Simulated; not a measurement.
**CoSi (P2_13)**

Method: DFT PBE, scalar-relativistic, plane waves, PAW.

Plane waves to 420 eV, a k mesh through Γ of 8×8×8 on the computed 8-atom cell and Gaussian smearing (0.10 eV); no spin polarisation.

The structure is relaxed at this level of theory with its symmetry kept, and needn't be the ground state of this composition.

Space group P2_13 (No. 198), cubic, a = 4.431 Å. Around Co lie 7 Si at 2.31–2.43 Å and 6 Co at 2.72 Å; Si has 7 Co at 2.31–2.43 Å and 6 Si at 2.74 Å.

```json
{
  "Volume per atom": "10.87 Å³",
  "Formation energy from the elements' standard states (uncorrected)": "-0.606 eV/atom",
  "Kohn–Sham band gap": "none (metal)",
  "Density of states at the Fermi level": "0.4 states/eV per cell",
  "Orbital (Löwdin) character within 0.5 eV of the Fermi level": "Co 3d 86 %, Si 3p 10 %",
  "Bulk modulus": "217 GPa",
  "Its pressure derivative": "4.9",
  "Bader charge by site (e)": "Co (4 in the cell) -0.41, Si (4 in the cell) 0.41"
}
```

Spin polarisation was left out, and a magnetic state may lie lower.

The cell was reached from a generator's guess, though it ends in a space group that the part of the Crystallography Open Database at hand lists for this formula. Löwdin shares on free-atom orbitals overweight diffuse shells.

Wall-clock times with 8 atoms in the input, where recorded: PBE cell relaxation (2 runs), 97 s to 2.3 min each; PBE single point, 6.9 min. They ran on one thread of Intel Xeon at 2.5 GHz (Skylake/Cascade Lake). This isn't a like-for-like benchmark. The hosts were shared, and the program was a development build.
